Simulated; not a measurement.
## Formation energy of CrSe2 (CdI2-type structure)

Level of theory: DFT, PBEsol, scalar-relativistic, collinear spin; plane waves to 420 eV with PAW datasets, 10×10×6 k-mesh, Gaussian smearing of 0.05 eV; PAW files: the program's generated set soft_2.

The start was a prototype's sites filled with these elements, not a measured cell.

Symmetry: P-3m1, No. 164, trigonal system. Conventional cell: a = 3.445 Å, b = 3.445 Å, c = 5.566 Å, α = 90.00°, β = 90.00°, γ = 120.00°. Cr (site symmetry -3m) is surrounded by 6 Se at 2.45 Å. Around Se (site symmetry 3m) lie 3 Cr at 2.45 Å. (Shells end 15 % past the nearest neighbour.)

The elements were computed in their standard states with the same datasets, cutoff and functional. The compound's run is ferromagnetic, with site spin moments Cr 2.30; Se -0.14 μB. Total energies depend on the potentials used, so only differences within one code and one set of settings carry meaning.

Energy of the relaxed cell (3 atoms, smearing extrapolated to zero): -14198.916 eV. Elements, in eV/atom: Cr -3349.195, Se -5424.207.

**Question.** What is the formation energy?

**Answer.** [-14198.916 − (1 × -3349.195 + 2 × -5424.207)] / 3 = -0.44 eV/atom, or -42 kJ per mole of atoms.

The value is for 0 K, without zero-point energy. Uncorrected semilocal values for oxides, chalcogenides and halides often miss by tenths of an eV an atom. A negative value shows stability against the elements alone, not against other compounds or structures.

The run wasn't fully tested for a lower electronic state. Site moments are of spin, integrated over atomic spheres. The structure is layered, and this functional has no dispersion term, so the layers' spacing is poorly fixed, often too long, and so is what hangs on it. No antiparallel order was tried.

Run time: the run behind this (3 atoms in its input, 2 SCF iterations) took 23 s (wall time) on 4 threads (processor not recorded). Command: `dft run input.yaml --threads 4 --pin off --max-ram 4096MiB --backend cpu --events-out ev --progress --plain --runs-dir out`. The program was a development build.
